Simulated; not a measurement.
Input of a run:

The input input.yaml:

```yaml
crystal:
  lattice:
    - [0.0, 2.34364184, 2.34364184]
    - [2.34364184, 0.0, 2.34364184]
    - [2.34364184, 2.34364184, 0.0]
  atoms:
    - { symbol: Co, position: [0.0, 0.0, 0.0], spin: 2.0 }
    - { symbol: O, position: [0.25, 0.25, 0.25] }
hamiltonian:
  xc: lda
  pseudopotentials: { kind: paw }
magnetization:
  spin_polarized: true
kpoints:
  mp_grid: { grid: [10, 10, 10] }
scf:
  occupations: { method: fermi_dirac, width: 0.05 }
output:
  forces: true
  stress: true
  eigenvalues: true
  write_density: true
  write_potential: true
  elf: true
  volumetric_format: npy
relax:
  f_tol: 0.01
  max_steps: 40
  cell: { stress_tol: 0.05 }
```

Potentials or basis: built-in PAW.

Run with:

```bash
$ dft run input.yaml --threads 2 --pin off --max-ram 5632MiB --backend cpu --events-out ev --progress --plain --runs-dir out
```

**Question.** What does it give for the absolute moment?

**Answer.** 1.63 μB per cell.

**Question.** Predict the space group after relaxing (to 0.05 Å).

**Answer.** F-43m (No. 216).

**Question.** What does it give for the relaxed volume?

**Answer.** 9.83 Å³/atom.

**Question.** What does it give for the site moments?

**Answer.** Co +1.32; O +0.16 μB.

Final structure:
```xyz
2
Lattice="0.0000 2.1422 2.1422 2.1422 0.0000 2.1422 2.1422 2.1422 0.0000" Properties=species:S:1:pos:R:3 pbc="T T T"
Co    0.0000    0.0000    0.0000
O     1.0711    1.0711    1.0711
```

Caveat: the volume moved by over 15 %; the pressure holds a Pulay correction of +1.0 GPa for the finite cutoff; a cell with one magnetic atom can't hold antiferromagnetic order, which such compounds often take; semilocal functionals often make such compounds metallic where correlation or magnetic order opens a gap, which also shifts bond lengths; the PAW data sets come from PBE, with cores solved anew for the run's functional, which leaves a small shift of forces and pressure.

Time and hardware: the LDA cell relaxation behind this (2 atoms in its input) took 40 s of wall time on 2 threads of Intel Xeon at 2.7 GHz, with a peak memory of 0.36 GiB. The host was shared with other jobs. The program was a development build.
